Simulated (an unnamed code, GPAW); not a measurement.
## A script for SnI2 (GLLB-SC)

These are simulated results from GPAW 26.7.0, not measurements. The cell was built from a prototype and was relaxed with r2SCAN+rVV10 in plane waves (unnamed code). Not every such cell is a known phase. All runs are without spin polarisation.

The symmetry is R3m (No. 160, trigonal); conventional cell a = 4.313 Å, c = 22.296 Å, 39.92 Å³ an atom. Around Sn lie 6 I at 3.21 Å; around I lie 3 Sn at 3.21 Å.

GLLB-SC is a model potential. Its fundamental gap is the Kohn-Sham gap plus a derivative discontinuity, which the script evaluates at the band edges among the listed k points. Its total energy isn't variational and serves nothing here.

Input script:

```python
import json
from ase import Atoms
from gpaw import GPAW, PW, FermiDirac

atoms = Atoms(['Sn', 'I', 'I'],
              cell=[[2.15671077, 1.24517754, 7.43193351], [-2.15671077, 1.24517754, 7.43193351], [0.0, -2.49035509, 7.43193351]],
              scaled_positions=[[-3.441e-06, -3.441e-06, -3.441e-06], [0.424333955, 0.424333955, 0.424333955], [0.242336153, 0.242336153, 0.242336153]],
              pbc=True)
calc = GPAW(mode=PW(400), xc='GLLBSC', kpts={'size': (4, 4, 4), 'gamma': True},
            occupations=FermiDirac(0.02), maxiter=100, legacy_gpaw=True, txt='gpaw.txt')
atoms.calc = calc
res = {'energy': atoms.get_potential_energy(force_consistent=True)}
res['electrons'] = calc.get_number_of_electrons()
res['k'] = calc.get_ibz_k_points().tolist()
res['levels'] = [calc.get_eigenvalues(kpt=i).tolist() for i in range(len(res['k']))]
points = [[0.0, 0.0, 0.0], [-0.5, -0.5, -0.5], [-0.5, -0.185381, -0.814619], [-0.185381, 0.185381, -0.5], [0.0, 0.0, -0.5], [0.0, 0.34269, -0.34269], [-0.34269, 0.0, -0.65731], [-0.5, 0.0, -0.5], [0.458333, -0.5, -0.463542], [0.1875, -0.5, -0.192708], [-0.166843, 0.166843, -0.5]]
bands = calc.fixed_density(kpts=points, symmetry='off', nbands=round(res['electrons']) // 2 + 6, convergence={'bands': -2}, txt='bands.txt')
res['points'] = [bands.get_eigenvalues(kpt=i).tolist() for i in range(len(points))]
homo, lumo = bands.get_homo_lumo()
potential = calc.hamiltonian.xc.response.calculate_discontinuity_potential(homo, lumo)
res['discontinuity'] = bands.hamiltonian.xc.response.calculate_discontinuity(potential)
json.dump(res, open('results.json', 'w'))
print('free energy (eV):', round(res['energy'], 5))
```

Command: `python run.py`.

The log gpaw.txt, trimmed of paths, versions and times, then the last line on the terminal. An iter line gives the energy in eV and the logarithms of the changes of orbitals (plane waves alone) and density (c: converged):

```
___ ___ ___ _ _ _
 |   |   |_  | | | |

 | | | | | . | | | |

 |__ |  _|___|_____|  26.7.0
 |___|_|

Input parameters:
  kpts: {gamma: True,
         size: (4, 4, 4)}
  maxiter: 100
  mode: {ecut: 400.0,
         name: pw}
  occupations: {fixmagmom: False,
                name: fermi-dirac,
                width: 0.02}
  xc: GLLBSC

System changes: positions, numbers, cell, pbc, initial_charges, initial_magmoms

Initialize ...

species:
  Sn:
    name:    Tin
    Z:       50.0
    valence: 14
    core:    36
    charge:  0.0  # [|e|]
    compensation charges:
      type: gauss
      rc: 0.38  # [Å]
      lmax: 2
    cutoffs:
      filter: 2.23  # [Å]
      core: 2.35  # [Å]
    projectors
    | kind |    occ | energy [eV] | rcut [Å] |

    |------|--------|-------------|----------|

    |   5s |  2.000 |     -11.581 |    1.201 |

    |   5p |  2.000 |      -5.035 |    1.270 |

    |   4d | 10.000 |     -27.256 |    1.185 |

    |    s |        |      15.630 |    1.201 |

    |    p |        |      22.176 |    1.270 |

    |    d |        |      -0.045 |    1.185 |

    Using partial waves for Sn as LCAO basis

  I:
    name:    Iodine
    Z:       53.0
    valence: 7
    core:    46
    charge:  0.0  # [|e|]
    compensation charges:
      type: gauss
      rc: 0.37  # [Å]
      lmax: 2
    cutoffs:
      filter: 2.06  # [Å]
      core: 2.96  # [Å]
    projectors
    | kind |    occ | energy [eV] | rcut [Å] |

    |------|--------|-------------|----------|

    |   5s |  2.000 |     -20.049 |    1.164 |

    |   5p |  5.000 |     -10.166 |    1.164 |

    |    s |        |       7.162 |    1.164 |

    |    p |        |      17.045 |    1.164 |

    |    d |        |       0.000 |    1.164 |

    Using partial waves for I as LCAO basis

Reference energy: -554855.344102  # eV

Spin-paired calculation

Convergence criteria:
 Maximum [total energy] change in last 3 cyles: 0.0005 eV / valence electron
 Maximum integral of absolute [dens]ity change: 0.0001 electrons / valence electron
 Maximum integral of absolute [eigenst]ate change: 4e-08 eV^2 / valence electron
 Maximum number of scf [iter]ations: 100
 (Square brackets indicate name in SCF output, whereas a 'c' in
 the SCF output indicates the quantity has converged.)

Symmetries present (total): 2

  ( 1  0  0)  ( 0  1  0)
  ( 0  1  0)  ( 1  0  0)
  ( 0  0  1)  ( 0  0  1)

64 k-points: 4 x 4 x 4 Monkhorst-Pack grid + [1/8,1/8,1/8]
24 k-points in the irreducible part of the Brillouin zone
       k-points in crystal coordinates                weights
   0:     0.00000000    0.00000000    0.00000000          1/64
   1:     0.00000000    0.00000000    0.25000000          2/64
   2:     0.00000000    0.00000000    0.50000000          1/64
   3:     0.25000000   -0.25000000    0.00000000          2/64
   4:     0.25000000   -0.25000000    0.25000000          4/64
   5:     0.25000000   -0.25000000    0.50000000          2/64
   6:     0.25000000    0.00000000   -0.25000000          4/64
   7:     0.25000000    0.00000000    0.00000000          4/64
   8:     0.25000000    0.00000000    0.25000000          4/64
   9:     0.25000000    0.00000000    0.50000000          4/64
          ...
  23:     0.50000000    0.50000000    0.50000000          1/64

Wave functions: Plane wave expansion
  Cutoff energy: 400.000 eV
  Number of coefficients (min, max): 2149, 2202
  Pulay-stress correction: 0.000000 eV/Ang^3 (de/decut=0.000000)
  Using FFTW library
  ScaLapack parameters: grid=1x1, blocksize=None
  Wavefunction extrapolation:
    Improved wavefunction reuse through dual PAW basis

Occupation numbers: Fermi-Dirac:
  width: 0.0200  # eV

Eigensolver
   Davidson(niter=2)

Densities:
  Coarse grid: 40*40*40 grid
  Fine grid: 80*80*80 grid
  Total Charge: 0.000000

Density mixing:
  Method: separate
  Backend: msr1
  Linear mixing parameter: 0.05
  old densities: 10
  Width of damping distribution: 1.1
  Damping of long wavelength oscillations: 20

Hamiltonian:
  XC and Coulomb potentials evaluated on a 80*80*80 grid
  Using the GLLBSC Exchange-Correlation functional
  External potential:
    NoExternalPotential

XC parameters: GLLBSC functional being used consists of
  -----------------------------------------------------------------------
  | Weight | Module     | Description                                   |

  -----------------------------------------------------------------------
  |  1.000 | SCREENING  | GGA_X_PBE_SOL with 2 nearest neighbor stencil |

  |  1.000 | RESPONSE   | eps=0.0500 eV                                 |

  |  1.000 | XC         | GGA_C_PBE_SOL with 2 nearest neighbor stencil |

  -----------------------------------------------------------------------

Total number of cores used: 1

Number of atoms: 3
Number of atomic orbitals: 17
Number of bands in calculation: 17
Number of valence electrons: 28
Bands to converge: occupied

... initialized

Initializing position-dependent things.

Density initialized from atomic densities
Creating initial wave functions:
  17 bands from LCAO basis set
Positions:
   0 Sn     0.000000    0.000000   -0.000077    ( 0.0000,  0.0000,  0.0000)
   1 I     -0.000000   -0.000000    9.460865    ( 0.0000,  0.0000,  0.0000)
   2 I     -0.000000   -0.000000    5.403079    ( 0.0000,  0.0000,  0.0000)

Unit cell:
           periodic     x           y           z      points  spacing
  1. axis:    yes    2.156711    1.245178    7.431934    40     0.0921
  2. axis:    yes   -2.156711    1.245178    7.431934    40     0.0921
  3. axis:    yes    0.000000   -2.490355    7.431934    40     0.0921

  Lengths:   7.838080   7.838080   7.838080
  Angles:   31.942864  31.942864  31.942864

Effective grid spacing dv^(1/3) = 0.1232

iter:   1   -10.081641
iter:   2    -9.925091   -0.95  -1.23
iter:   3   -12.612638   -0.89  -1.21
iter:   4    -9.636900   -0.99  -1.13
iter:   5    -9.701726   -2.15  -1.46
iter:   6    -9.551301   -2.54  -1.37
iter:   7    -9.407731   -2.49  -1.43
iter:   8    -9.311620   -2.99  -1.89
iter:   9    -9.318272   -4.06  -2.49
iter:  10    -9.300660   -4.13  -2.53
iter:  11    -9.300958   -5.08  -3.08
iter:  12    -9.296835c  -5.20  -3.26
iter:  13    -9.296496c  -5.94  -3.45
iter:  14    -9.296143c  -6.95  -4.10c
iter:  15    -9.295025c  -6.74  -4.20c
iter:  16    -9.295714c  -7.78c -4.38c

Converged after 16 iterations.

Energy contributions relative to reference atoms: (reference = -554855.344102)

Kinetic:        +96.701616
Potential:      -93.399005
External:        +0.000000
XC:             -13.884407
Entropy (-ST):   -0.000000
Local:           +1.286082
SIC:             +0.000000
--------------------------
Free energy:     -9.295714
Extrapolated:    -9.295714

GLLBSC response reference energy: 2.25425 eV (from HOMO)

Showing only first 2 kpts
 Kpt  Band  Eigenvalues  Occupancy
  0    12      1.28824    2.00000
  0    13      1.28825    2.00000
  0    14      5.36025    0.00000
  0    15      5.36026    0.00000

  1    12      1.23507    2.00000
  1    13      1.86010    2.00000
  1    14      4.59065    0.00000
  1    15      5.66349    0.00000

Fermi level: 3.78721

Gap: 1.933 eV
Transition (v -> c):
  (s=0, k=23, n=13, [0.50, 0.50, 0.50]) -> (s=0, k=14, n=14, [0.50, 0.00, 0.00])
Direct/indirect transitions are different
Direct gap: 2.643 eV
Transition at: (s=0, k=23, n=13, [0.50, 0.50, 0.50])

free energy (eV): -9.29571
```

The gap in the log is over the mesh alone; results.json adds the listed points. GLLB-SC gives a gap of 2.68 eV (1.852 eV Kohn-Sham over the listed points plus 0.832 eV discontinuity). On the same cell, plane-wave PBE (unnamed code, 8×8×8 k points and the special points) gives a gap of 1.69 eV and r2SCAN a gap of 1.81 eV; on shared hosts these took about 13 and 27 core-seconds on the 3-atom cell. Spin-orbit coupling, left out in all these runs, can cut or reorder the gap by tenths of an eV, up to about 1 eV with Pb or Bi.

No spin-orbit coupling is included; it can move band edges with weight on the heavy atoms by tenths of an eV.
